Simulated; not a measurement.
Input

```yaml
crystal:
  lattice:
    - [2.2826090388, 0.0, 0.0]
    - [0.0, 2.2826090388, 0.0]
    - [0.0, 0.0, 2.2826090388]
  atoms:
    - { symbol: Mn, position: [0.0, 0.0, 0.0], spin: 0.234 }
hamiltonian:
  xc: pbesol
  pseudopotentials:
    kind: paw
    paw:
      Mn: "pseudopotentials/Mn.paw"
basis:
  ecutwfc: 420
  fft_grid_basis: typed
kpoints:
  mp_grid: { grid: [16, 16, 16], shift: [0, 0, 0] }
magnetization:
  spin_polarized: true
scf:
  occupations: { method: fermi_dirac, width: 0.05 }
  lower_state_search: "off"
output:
  stress: true
```

Terminal output

```
Warning: the record states the generating functional pbe (its physics header spells it `PBE`), which answers neither for hamiltonian.xc's functional nor for the pbesol family's — results may be inconsistent (PPs are generated against a specific XC)
Engine: dft, aarch64-unknown-linux-gnu
Pseudopotentials: kind: paw
Pseudopotential: Mn, paw, valence charge 15, recommended cutoff 420 eV (normal) 
Functional definition: PBEsol
  exchange = pbesol_x
  correlation = pbesol_c
Crystal: 1 atoms, lattice volume = 11.893 Å³
Basis set: ecut = 420 eV, 251 PW (Γ)
Bands: 12, of which v1, the nominal top of the filled ones, is band 8 counted from 1 (7 counted from 0)
Symmetry: 48 space group operations
Space group: Pm-3m (ITA 221), of the structure as read, at distance tolerance 2.3e-5 Å
Magnetic group: BNS 221.92 (UNI 1594), of the structure as read, at distance tolerance 2.3e-5 Å
k-points: 165 of 4096
Non-local potential: Mn, projectors of the file, l = 0: 3, l = 1: 2, l = 2: 3, l = 3: 1
PAW form: soft (Blöchl's): semilocal exchange-correlation on the pseudo side does not see the compensation charge
PAW frozen core: Mn, regenerated for the run's functional, and the local potential with it (the file was generated under x = pbe(κ = 0.804, μ = 0.2195149727645171), c = pbe(β = 0.06672455060314922))
PAW one-centre angular grid: Mn, 590 points (default); XC on 64 Gauss nodes
Initial density: superposition of atomic densities (chi_scale 0.1, normalization cell)
Starting moments: Σ|m| = 0.234 μB on 1 of 1 site
Initial wavefunctions: pseudopotential atomic-orbital guess
Functional: x = pbesol(κ = 0.804, μ = 0.12345679012345678), c = pbesol(β = 0.046)
iter 1 solved again at ethr=2.91e-3 eV; its pass at ethr=3.10e-3 eV (dr2=4.37e-1 eV) is discarded
SCF iter   1: F=—  HF=-3867.931766 eV  |F-HF|=—  |Δ(HF+E_count)|=         —  Δρ=4.54e-2 (↑4.54e-2 ↓4.27e-2)  dr2=4.37e-1  dr2_m=1.86e-3  M=0.195 μB ∫|m|=0.195 μB  β_m=0.30  ethr=2.91e-3  ⟨swp⟩=1.0  Hψ=25195  notcnv=0
SCF iter   2: F=—  HF=-3867.831755 eV  |F-HF|=—  |Δ(HF+E_count)|=   1.00e-1  Δρ=2.27e-2 (↑2.18e-2 ↓2.27e-2)  dr2=8.33e-2  dr2_m=6.69e-4  M=0.198 μB ∫|m|=0.199 μB  β_m=0.30  ethr=2.91e-3  ⟨swp⟩=2.6  Hψ=5981  notcnv=0
SCF iter   3: F=—  HF=-3867.810437 eV  |F-HF|=—  |Δ(HF+E_count)|=   2.13e-2  Δρ=1.03e-2 (↑7.94e-3 ↓1.03e-2)  dr2=9.98e-3  dr2_m=2.82e-4  M=0.202 μB ∫|m|=0.204 μB  β_m=0.30  ethr=5.55e-4  ⟨swp⟩=2.3  Hψ=7375  notcnv=0  defer=7
SCF iter   4: F=—  HF=-3867.810708 eV  |F-HF|=—  |Δ(HF+E_count)|=   2.71e-4  Δρ=2.00e-3 (↑2.00e-3 ↓1.32e-3)  dr2=1.82e-4  dr2_m=1.79e-4  M=0.206 μB ∫|m|=0.208 μB  β_m=1.00  ethr=6.65e-5  ⟨swp⟩=2.2  Hψ=8171  notcnv=0  defer=11
SCF iter   5: F=—  HF=-3867.811378 eV  |F-HF|=—  |Δ(HF+E_count)|=   6.71e-4  Δρ=1.51e-3 (↑1.51e-3 ↓4.73e-4)  dr2=1.13e-4  dr2_m=6.66e-5  M=0.210 μB ∫|m|=0.213 μB  β_m=1.00  ethr=1.21e-6  ⟨swp⟩=2.1  Hψ=6136  notcnv=0  defer=11
SCF iter   6: F=—  HF=-3867.811760 eV  |F-HF|=—  |Δ(HF+E_count)|=   3.81e-4  Δρ=8.50e-4 (↑8.50e-4 ↓3.85e-4)  dr2=2.04e-5  dr2_m=3.98e-5  M=0.215 μB ∫|m|=0.219 μB  β_m=1.00  ethr=7.53e-7  ⟨swp⟩=2.1  Hψ=6457  notcnv=0  defer=11
...
Mixer restart at iter 26: flushing history
spin-set hold released at iteration 26 (site moments' squared step at or under half its running peak, from the soft ceiling on): the magnetisation degrees of freedom join the quasi-Newton model from the next iteration; the mixer history was flushed
SCF iter  27: F=—  HF=-3867.812691 eV  |F-HF|=—  |Δ(HF+E_count)|=   5.49e-5  Δρ=7.64e-4 (↑7.64e-4 ↓7.52e-4)  dr2=1.45e-8  dr2_m=6.27e-5  M=0.317 μB ∫|m|=0.322 μB  β_m=0.65  ethr=1.00e-12  ⟨swp⟩=4.3  Hψ=12946  notcnv=0
SCF iter  28: F=—  HF=-3867.812761 eV  |F-HF|=—  |Δ(HF+E_count)|=   6.97e-5  Δρ=1.10e-3 (↑1.10e-3 ↓1.09e-3)  dr2=3.29e-8  dr2_m=1.31e-4  M=0.323 μB ∫|m|=0.328 μB  β_m=0.04  ethr=1.00e-12  ⟨swp⟩=4.6  Hψ=13360  notcnv=0
SCF iter  29: F=—  HF=-3867.812728 eV  |F-HF|=—  |Δ(HF+E_count)|=   3.25e-5  Δρ=4.92e-4 (↑4.92e-4 ↓4.76e-4)  dr2=2.24e-8  dr2_m=2.56e-5  M=0.325 μB ∫|m|=0.330 μB  β_m=0.04  ethr=1.00e-12  ⟨swp⟩=4.5  Hψ=13060  notcnv=0
SCF iter  30: F=—  HF=-3867.812849 eV  |F-HF|=—  |Δ(HF+E_count)|=   1.20e-4  Δρ=7.62e-4 (↑3.03e-4 ↓7.62e-4)  dr2=2.49e-5  dr2_m=2.80e-5  M=0.337 μB ∫|m|=0.343 μB  β_m=0.06  ethr=1.00e-12  ⟨swp⟩=4.8  Hψ=14045  notcnv=0
SCF iter  31: F=—  HF=-3867.813004 eV  |F-HF|=—  |Δ(HF+E_count)|=   1.55e-4  Δρ=8.64e-4 (↑8.05e-4 ↓8.64e-4)  dr2=4.19e-7  dr2_m=7.59e-5  M=0.361 μB ∫|m|=0.367 μB  β_m=0.22  ethr=1.00e-12  ⟨swp⟩=4.8  Hψ=12715  notcnv=0  defer=11
SCF iter  32: F=—  HF=-3867.813157 eV  |F-HF|=—  |Δ(HF+E_count)|=   1.54e-4  Δρ=3.31e-4 (↑2.77e-4 ↓3.31e-4)  dr2=3.59e-7  dr2_m=1.00e-5  M=0.422 μB ∫|m|=0.430 μB  β_m=0.54  ethr=1.00e-12  ⟨swp⟩=5.6  Hψ=13582  notcnv=0  defer=11
SCF iter  33: F=—  HF=-3867.813158 eV  |F-HF|=—  |Δ(HF+E_count)|=   1.16e-6  Δρ=1.10e-4 (↑9.53e-5 ↓1.10e-4)  dr2=4.27e-7  dr2_m=1.00e-6  M=0.410 μB ∫|m|=0.418 μB  β_m=0.74  ethr=1.00e-12  ⟨swp⟩=4.2  Hψ=11744  notcnv=0  defer=11
iter 34 did not close the SCF: its close was put off for a magnetic moment that had not settled (scf_convergence_deferred on its scf_iter line)
SCF iter  34: F=-3867.813162 eV  HF=-3867.813162 eV  |F-HF|=4.26e-8  |Δ(HF+E_count)|=   3.83e-6  Δρ=2.50e-5 (↑2.50e-5 ↓1.85e-5)  dr2=1.67e-8  dr2_m=4.65e-8  M=0.416 μB ∫|m|=0.424 μB  β_m=0.87  ethr=1.00e-12  ⟨swp⟩=1.2  Hψ=15617  notcnv=0
iter 35 did not close the SCF: its close was put off for a magnetic moment that had not settled (scf_convergence_deferred on its scf_iter line)
SCF iter  35: F=-3867.813162 eV  HF=-3867.813162 eV  |F-HF|=1.52e-9  |Δ(HF+E_count)|=   1.27e-7  Δρ=3.85e-6 (↑3.79e-6 ↓3.85e-6)  dr2=3.15e-10  dr2_m=1.48e-9  M=0.417 μB ∫|m|=0.425 μB  β_m=0.93  ethr=1.00e-12  ⟨swp⟩=1.0  Hψ=13693  notcnv=0
SCF iter  36: F=-3867.813162 eV  HF=-3867.813162 eV  |F-HF|=4.55e-13  |Δ(HF+E_count)|=   5.73e-9  Δρ=5.60e-7 (↑5.60e-7 ↓2.66e-7)  dr2=8.01e-12  dr2_m=1.81e-11  M=0.418 μB ∫|m|=0.426 μB  ethr=1.00e-12  ⟨swp⟩=1.0  Hψ=12182  notcnv=0
SCF 1 converged in 36 iterations: F = -3867.813162 eV  dr2 = 8.01e-12
SCF converged after 36 iterations
Magnetization: 0.4176 μB (7.7088 up, 7.2912 down)
Absolute magnetization: 0.4257 μB (∫|ρ↑−ρ↓|, with the PAW one-centre terms)
Spin contamination: 0.0019 ħ² per cell (⟨S²⟩ above its minimum at these occupations)
Per-site moments (μB) at R_I (Å): [(0.3989519346643521, 0.941576228505)]
Free energy (F): -3867.813162 eV
Harris-Foulkes:  -3867.813162 eV  (|F-HF|=4.55e-13)
Internal energy: -3867.799219 eV  (E = F + TS)
E sigma→0 (E₀):  -3867.806191 eV
Entropy (-TS):   -0.013944 eV (-13.944 meV/atom)
Fermi energy:    18.173329 eV
--- Per-component energies (eV) ---
  E_band       = -189.410600
  E_kinetic    = 309.726250
  E_local      = -1746.827365  (includes V_loc(G=0)·N_el)
  E_nonlocal   = 241.362602
  E_hartree    = 724.883887
  E_xc         = -114.245984
  E_vxc        = -146.947609  (∫ρ·V_xc dr)
  E_paw        = -1269.247574  (= ΣΔE_a)
  E_vpaw       = -296.492398  (= ΣTr[D̂ρ^β])
  E_aug_tail   = -0.000010  (compensation charges beyond the density's cutoff)
  E_ewald      = -2013.620676
  E_core_change = 0.169650  (= ΣΔE_core)
  E_smearing   = -0.013944  (= −TS)
  E_closure    = 0.000000  (closes the sum)
  Σ components = -3867.813162   (vs F -3867.813162, Δ=0.00e0)
--- Stress (GPa, compression-positive) ---
       -7.895052       0.000000       0.000000
        0.000000      -7.895052      -0.000000
        0.000000      -0.000000      -7.895052
  P = ⅓ Tr σ = -7.8951 GPa (-78.951 kbar)
```

Launched by

```sh
dft run input.yaml --threads 2 --pin off --max-ram 5120MiB --backend cpu --events-out ev --progress --plain --runs-dir out
```

On 2 threads of Arm Neoverse V2 (shared host) this took about 5 s of wall time and 9.6 s of CPU time.
